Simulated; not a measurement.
K₃As in the BiF3-type structure at its r2SCAN geometry, run in a PAW code at 4 levels of theory. Note: simulated data, non-magnetic, for a generated structure that need not be the stable one.

The LDA input:
```yaml
crystal:
  lattice:
    - [0.0, 4.0271488935, 4.0271488935]
    - [4.0271488935, 0.0, 4.0271488935]
    - [4.0271488935, 4.0271488935, 0.0]
  atoms:
    - { symbol: K, position: [0.25, 0.25, 0.25] }
    - { symbol: K, position: [0.75, 0.75, 0.75] }
    - { symbol: K, position: [0.5, 0.5, 0.5] }
    - { symbol: As, position: [0.0, 0.0, 0.0] }
kpoints:
  mp_grid: { grid: [6, 6, 6] }
  band_path:
    path:
      - [0.0, 0.0, 0.0]
      - [0.5, 0.0, 0.5]
      - [0.625, 0.25, 0.625]
      - [0.375, 0.375, 0.75]
      - [0.5, 0.5, 0.5]
      - [0.5, 0.25, 0.75]
      - [0.0, 0.5, 0.5]
    npoints: 1
hamiltonian:
  xc: lda
scf:
  occupations: { method: fixed }
  n_extra_bands: 5
output:
  forces: true
  stress: true
  eigenvalues: true
  write_density: true
  write_potential: true
  elf: true
  volumetric_format: npy
```

Main results, then, where recorded, the levels near the gap in eV from the Fermi energy (columns number the bands from 0), one row a point of the path (Γ, X, U, K, L, W, X):
```
Crystal: 4 atoms, lattice volume = 130.624 Å³
Symmetry: 48 space group operations
Space group: Fm-3m (ITA 225)
```
```
Basis set: ecut = 420 eV, 2637 PW (Γ)
k-points: 16 of 216
SCF 1 converged in 7 iterations: F = -9263.811231 eV  dr2 = 2.93e-8
Free energy (F): -9263.811231 eV
Fermi energy:    4.788367 eV
--- Stress (GPa, compression-positive) ---
       -1.353715       0.000000       0.000000
        0.000000      -1.353715       0.000000
        0.000000       0.000000      -1.353715
  P = ⅓ Tr σ = -1.3537 GPa (-13.537 kbar)
```
```tsv
band_16	band_17	band_18	band_19	band_20	band_21	band_22	band_23
-13.789	-8.391	-0.053	-0.053	-0.053	0.456	2.791	2.791
-13.787	-8.205	-1.049	0.000	0.000	1.699	2.167	4.163
-13.790	-8.204	-0.831	-0.505	-0.062	2.058	2.833	4.174
-13.790	-8.204	-0.831	-0.505	-0.062	2.058	2.833	4.174
-13.835	-8.228	-1.200	-0.142	-0.142	2.630	3.555	3.788
-13.795	-8.201	-0.628	-0.628	-0.212	2.075	3.397	3.397
-13.787	-8.205	-1.049	0.000	0.000	1.699	2.167	4.163
```

The LDA gap is indirect, 0.46 eV (X to Γ), below the direct gap of 0.51 eV at Γ.

PBE+SOC. Against the first input these blocks differ (the band path and keys that only write files left aside):
```yaml
hamiltonian:
  xc: pbe
scf:
  occupations: { method: fermi_dirac, width: 0.02 }
  n_extra_bands: 10
magnetization:
  noncollinear: true
  spin_orbit: true
```

```
Basis set: ecut = 420 eV, 2637 PW (Γ)
k-points: 16 of 216
SCF 1 converged in 8 iterations: F = -9470.809181 eV  dr2 = 6.23e-9
Free energy (F): -9470.809181 eV
Fermi energy:    5.474171 eV
--- Stress (GPa, compression-positive) ---
        0.833491       0.000000       0.000000
        0.000000       0.833491       0.000000
        0.000000       0.000000       0.833491
  P = ⅓ Tr σ = 0.8335 GPa (8.335 kbar)
```
```tsv
band_32	band_33	band_34	band_35	band_36	band_37	band_38	band_39	band_40	band_41	band_42	band_43	band_44	band_45	band_46	band_47
-14.234	-14.234	-8.684	-8.684	-0.563	-0.563	-0.370	-0.370	-0.370	-0.370	0.284	0.284	2.498	2.498	2.498	2.498
-14.247	-14.247	-8.499	-8.499	-1.402	-1.402	-0.445	-0.445	-0.330	-0.330	1.477	1.477	1.934	1.934	3.887	3.887
-14.260	-14.260	-8.498	-8.498	-1.195	-1.195	-0.865	-0.865	-0.440	-0.440	1.833	1.833	2.584	2.584	3.926	3.926
-14.260	-14.260	-8.498	-8.498	-1.195	-1.195	-0.865	-0.865	-0.440	-0.440	1.833	1.833	2.584	2.584	3.926	3.926
-14.280	-14.280	-8.523	-8.523	-1.539	-1.539	-0.584	-0.584	-0.462	-0.462	2.414	2.414	3.352	3.352	3.500	3.500
-14.261	-14.261	-8.495	-8.495	-1.045	-1.045	-0.942	-0.942	-0.579	-0.579	1.847	1.847	3.130	3.130	3.157	3.157
-14.247	-14.247	-8.499	-8.499	-1.402	-1.402	-0.445	-0.445	-0.330	-0.330	1.477	1.477	1.934	1.934	3.887	3.887
```

The PBE+SOC gap is indirect, 0.61 eV (X to Γ), below the direct gap of 0.65 eV at Γ. The mean pressure is +0.83 GPa (compression positive), so PBE+SOC would enlarge the cell's volume.

r2SCAN. Against the first input these blocks differ (the band path and keys that only write files left aside):
```yaml
hamiltonian:
  xc: r2scan
```

```
Basis set: ecut = 500 eV, 3287 PW (Γ)
k-points: 16 of 216
SCF 1 converged in 7 iterations: F = -9493.741846 eV  dr2 = 6.54e-9
Free energy (F): -9493.741846 eV
Fermi energy:    4.951958 eV
--- Stress (GPa, compression-positive) ---
        0.041712       0.000000       0.000000
        0.000000       0.041712       0.000000
        0.000000       0.000000       0.041712
  P = ⅓ Tr σ = 0.0417 GPa (0.417 kbar)
```
```tsv
band_16	band_17	band_18	band_19	band_20	band_21	band_22	band_23
-14.489	-8.556	-0.046	-0.046	-0.046	1.188	3.241	3.241
-14.482	-8.363	-0.965	0.000	0.000	2.282	2.748	4.763
-14.486	-8.362	-0.757	-0.440	-0.060	2.639	3.396	4.760
-14.486	-8.362	-0.757	-0.440	-0.060	2.639	3.396	4.760
-14.534	-8.388	-1.083	-0.135	-0.135	3.319	4.237	4.306
-14.490	-8.359	-0.564	-0.564	-0.185	2.648	3.963	3.963
-14.482	-8.363	-0.965	0.000	0.000	2.282	2.748	4.763
```

The r2SCAN gap is indirect, 1.19 eV (X to Γ), below the direct gap of 1.23 eV at Γ. The mean stress is close to zero (0.04 GPa).

HSE06. Against the first input these blocks differ (the band path and keys that only write files left aside):
```yaml
kpoints:
  mp_grid: { grid: [4, 4, 4] }
hamiltonian:
  xc: hse06
```

```
Basis set: ecut = 420 eV, 2637 PW (Γ)
k-points: 8 of 64
SCF 1 stopped early in 3 iterations: F = -9470.602819 eV  dr2 = 1.26e-5
Exchange kernel: α = 0.2500, screened, ω = 0.2079 Å⁻¹, Wigner–Seitz truncation, v(0) = 1046.3147 eV·Å³, q-mesh 4×4×4
SCF 2 stopped early in 6 iterations: F = -9474.493950 eV  dr2 = 5.65e-6
hybrid outer 1: dexx = +9.246e-3 eV, tail = 5.76e-5 eV
SCF 3 converged in 4 iterations: F = -9474.494304 eV  dr2 = 1.44e-9
hybrid outer 2: dexx = +5.064e-7 eV, tail = 1.95e-8 eV, Δε = 3.51e-3 eV
Free energy (F): -9474.494305 eV
Fermi energy:    4.664690 eV
--- Stress (GPa, compression-positive) ---
        0.359746       0.000000       0.000000
        0.000000       0.359746       0.000000
        0.000000       0.000000       0.359746
  P = ⅓ Tr σ = 0.3597 GPa (3.597 kbar)
```
```tsv
band_16	band_17	band_18	band_19	band_20	band_21	band_22	band_23
-15.177	-9.079	-0.009	-0.009	-0.009	1.301	3.712	3.712
-15.172	-8.853	-1.072	0.000	0.000	2.534	3.078	5.251
-15.176	-8.851	-0.839	-0.492	-0.052	2.932	3.766	5.245
-15.176	-8.851	-0.839	-0.492	-0.052	2.932	3.766	5.245
-15.223	-8.882	-1.211	-0.113	-0.113	3.508	4.650	4.694
-15.180	-8.848	-0.624	-0.624	-0.202	2.957	4.381	4.381
-15.172	-8.853	-1.072	0.000	0.000	2.534	3.078	5.251
```

With HSE06 the valence top lies at X and the conduction bottom at Γ, 1.30 eV higher; the smallest vertical gap, at Γ, is 1.31 eV. Least and direct gap differ so little that the kind isn't settled. The mean stress, +0.4 GPa, is small, and the program warns that its thresholds are loose for a hybrid's stress.

The hybrids run on coarser meshes, which limits their stresses and small splittings of levels.

Totals of different functionals, or with and without spin-orbit coupling, can't be compared.

Only the levels marked +SOC include spin-orbit coupling.

Run times: 7 timed runs behind this (inputs of 4 atoms) took 2.4 to 71 s of wall time each (median 9.7 s), on 2 threads of Arm Neoverse V1. Of these: LDA single point, 2.4 s; PBE band structure, 4 s; r2SCAN single point, 5.7 s; PBE relaxation, 9.7 s; r2SCAN relaxation, 16 s; HSE06 single point, 71 s. Launch command: `dft run input.yaml --threads 2 --pin off --max-ram 2211MiB --backend cpu --events-out ev --progress --plain --runs-dir out`. Each time covers all that its run computed. The hosts were shared with other jobs. The program was a development build.
